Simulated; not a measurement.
**Na2Al2B2O7: Coordination and ²³Na quadrupole coupling**

Cell: a refined structure from the COD, ions relaxed with PBE at fixed cell.

Space group P-31c (No. 163); a = 4.8113, c = 15.2781 Å, γ = 120.00°.

```csv
site,Wyckoff,site symmetry,x,y,z
Na1,2b,-3..,0.0000,0.0000,0.0000
Na3,2a,3.2,0.0000,0.0000,0.2500
Al,4f,3..,0.3333,0.6667,0.6372
B,4f,3..,0.3333,0.6667,0.1024
O13,12i,1,0.9598,0.6121,0.8976
O25,2d,3.2,0.6667,0.3333,0.2500
```

One atom of each set is listed.

Level of theory: DFT, PBE, plane waves and PAW, scalar-relativistic, 420 eV cutoff, Γ-centred 5×5×2 k-points, fixed occupations.

Q(²³Na) = 104.0 mb.

(1) Order the Na environments from the weakest to the strongest quadrupole coupling.
A. Na3: 9 O at 2.78–2.87 Å
B. Na1: 6 O at 2.37 Å

## Answers

(1) A (0.384 MHz, η = 0.00), B (2.71 MHz, η = 0.00).

An axis of threefold or higher order runs through Na3 and Na1, so V_zz lies along it and η is zero. Like point charges on the first shell alone (each adding as 1/d³) would give the same order.

The run behind this (26 atoms in its input) took 3.1 min of wall time on one thread of Intel Xeon 6975P-C (Granite Rapids). The command was `dft run input.yaml --threads 1 --pin off --max-ram 3072MiB --backend cpu --events-out ev --progress --plain --runs-dir out`. The host was shared, and the program was a development build.
